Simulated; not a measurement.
## Ligand exchange: C3H10BN + C3H6O2 → C3H9BO + C3H7NO

Species: C3H10BN `CC(C)BN`, singlet; C3H6O2 (propionic acid) `CCC(=O)O`, singlet; C3H9BO `CC(C)BO`, singlet; C3H7NO `CCC(N)=O`, singlet. The partners trade NH2 for OH: B–NH2 and C–OH bonds give way to B–OH and C–NH2.

Shapes, held fixed at every level: PBE0-D4/def2-TZVP. Flexible molecules stand in one conformer, not always the lowest. Programs: an electronic-structure code. The zero-point and thermal change to 298 K, harmonic and unscaled (PBE0-D4/def2-TZVP), is -1.1 kJ/mol.

Question: Estimate ΔH(298 K) of this reaction.

Answer: The highest level, CCSD(T)/CBS estimate, gives ΔH(298 K) = -0.6 kJ/mol; the levels span -3.0 to +1.4. That is about zero within the method's error. They disagree on the sign: 2 of 7 are positive. The column of differences is taken from that level and isn't an error. No measured value is set beside it here. The CBS estimate extrapolates MP2 from def2-TZVPP and def2-QZVPP and adds CCSD(T) − MP2 in the triple-zeta set, cores frozen. Core time is wall time times threads, on shared x86 and Arm servers, and rough.

| level | kind | ΔH(298 K) (kJ/mol) | less CCSD(T)/CBS estimate | core time (sum over the molecules) |
| --- | --- | --- | --- | --- |
| HF/def2-SVP | Hartree–Fock | -3.0 | -2.4 | – |
| r2SCAN-D4/def2-TZVPP | meta-GGA | -0.6 | 0.0 | 75 s |
| BHLYP-D4/def2-TZVPP | global hybrid | -2.8 | -2.2 | 47 s |
| wB97M-V/def2-TZVPP | range-separated hybrid | +0.6 | +1.2 | 3.2 min |
| B2PLYP/def2-TZVPP | double hybrid | -1.3 | -0.7 | 98 s |
| CCSD/def2-SVP | coupled cluster or CI | +1.4 | +2.0 | – |
| CCSD(T)/CBS estimate | coupled cluster or CI | -0.6 | 0.0 | 76 min |

Cost: 24 of the runs behind this (inputs of 11 to 15 atoms) needed 2.2 s to 3.7 min of wall time each (median 6.3 s), on 4 threads of Arm Neoverse V1. Among them: BHLYP-D4/def2-TZVPP single point (4 runs), 2.2 to 3.4 s each; PBE0-D4/def2-TZVP vibrational analysis (4 runs), 1.8 to 3.7 min each. The times give a sense of scale, and aren't a controlled comparison. The hosts were shared with other jobs. The program was a development build.
